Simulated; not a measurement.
The calculation used DFT PBE, scalar-relativistic, plane waves, PAW. Settings: cutoff 420 eV, Γ-centred meshes spaced at most about 0.3 Å⁻¹, and about 0.25 Å⁻¹ or finer for metals (2π included), Gaussian smearing. No spin polarisation in the final relaxations.

These are static total energies at zero pressure. All come from trial cells, and lower structures may exist.

Question: Order these relaxed structures of Si3Br by energy, lowest first, with the energy over the lowest of them.
A.

```
CELL_PARAMETERS angstrom
3.59227 0.00000 0.00000
-1.79613 3.11100 0.00000
0.00000 0.00000 7.20685
ATOMIC_POSITIONS crystal
Si 0.00000 0.00000 0.00000
Si 0.66667 0.33333 0.81049
Si 0.66667 0.33333 0.18951
Br 0.00000 0.00000 0.50000
```

B.

```
CELL_PARAMETERS angstrom
3.09766 0.00000 0.00000
0.00000 3.09766 0.00000
0.00000 0.00000 8.55350
ATOMIC_POSITIONS crystal
Si 0.50000 0.50000 0.65931
Si 0.00000 0.00000 0.50000
Si 0.50000 0.50000 0.34069
Br 0.00000 0.00000 0.00000
```

C.

```
CELL_PARAMETERS angstrom
4.86935 0.00000 0.00000
0.00000 4.86935 0.00000
0.00000 0.00000 3.07735
ATOMIC_POSITIONS crystal
Si 0.00000 0.50000 0.50000
Si 0.50000 0.00000 0.50000
Si 0.50000 0.50000 0.00000
Br 0.00000 0.00000 0.00000
```

D.

```
CELL_PARAMETERS angstrom
0.00000 3.29437 3.29437
3.29437 0.00000 3.29437
3.29437 3.29437 0.00000
ATOMIC_POSITIONS crystal
Si 0.25000 0.25000 0.25000
Si 0.75000 0.75000 0.75000
Si 0.50000 0.50000 0.50000
Br 0.00000 0.00000 0.00000
```

Answer: A (0 meV/atom), B (156 meV/atom), C (354 meV/atom), D (369 meV/atom). Forms: A P-6m2; B P4/mmm; C P4/mmm; D BiF3 (D0_3) type, Fm-3m. Counting Si atoms around Br (those within 1.25 times the shortest such distance or 1.15 times the sum of covalent radii; a plus sign parts nearer from farther groups; the shortest distance is added where it exceeds 1.18 times the sum of covalent radii): A has Br 6+2 from 3.1 Å; B has Br 8+2 from 3.6 Å; C has Br 8+4 from 2.9 Å; D has Br 8+6 from 2.9 Å. A holds Si–Si nets (shortest 2.48 Å) (bonds between like non-metal atoms; other contacts aren't counted). Even the lowest lies +0.38 eV/atom against the elements.

Weakly bound directions are ill-defined at this level, which has no dispersion term (P4/mmm at 20.5 Å³/atom), and this can change margins and order among such cells. In P-6m2, P4/mmm at 20.5 Å³/atom, P4/mmm at 18.2 Å³/atom, Fm-3m an odd number of electrons in the primitive cell allows no gap without spin; a larger cell or a magnetic state could open one. A magnetic state wasn't ruled out in cells without spin, among them P-6m2, P4/mmm at 20.5 Å³/atom, P4/mmm at 18.2 Å³/atom, Fm-3m. Cells relaxed within their symmetry can be saddle points. Some types were kept out of the candidates beforehand, so the set may lack a known form.

Run times: 4 of the runs behind this (PBE cell relaxation; inputs of 4 atoms) needed 12 s to 2.5 min of wall time each, on one thread of Intel Xeon 6975P-C (Granite Rapids). Launch command: `dft run input.yaml --threads 1 --pin off --max-ram 2560MiB --backend cpu --events-out ev --progress --plain --runs-dir out`. The hosts were shared with other jobs. The program was a development build.
